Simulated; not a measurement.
Equilibrium properties in the fcc structure, computed with r²SCAN (all-electron LAPW, point nucleus), no spin polarisation, no spin–orbit coupling, Fermi–Dirac smearing of 0.1 eV, k-spacing 0.18 to 0.19 Å⁻¹:

```csv
crystal,a₀ (Å),V₀ (Å³/atom),B₀ (GPa)
Tm,5.194,35.03,18.6
Yb,5.217,35.50,18.8
Lu,4.888,29.19,41
Re,3.893,14.75,386
Os,3.832,14.06,418
Pt,3.942,15.31,270
```

Question: Give the same for Er, Au, Hf.

Answer: 
```csv
crystal,a₀ (Å),V₀ (Å³/atom),B₀ (GPa)
Er,5.180,34.75,17.4
Au,4.124,17.54,153
Hf,4.479,22.46,103
```

Model structures, not the usual forms at ambient conditions (metastable or hypothetical): Er, Tm, Lu, Hf, Re, Os. The open f shell of Er, Tm is treated without spin here, so this is a model state and not the ground state. With an open f shell the self-consistent state may not be the lowest one. Semilocal functionals place the filled 4f shell of Yb metal too near the Fermi level and overbind it.
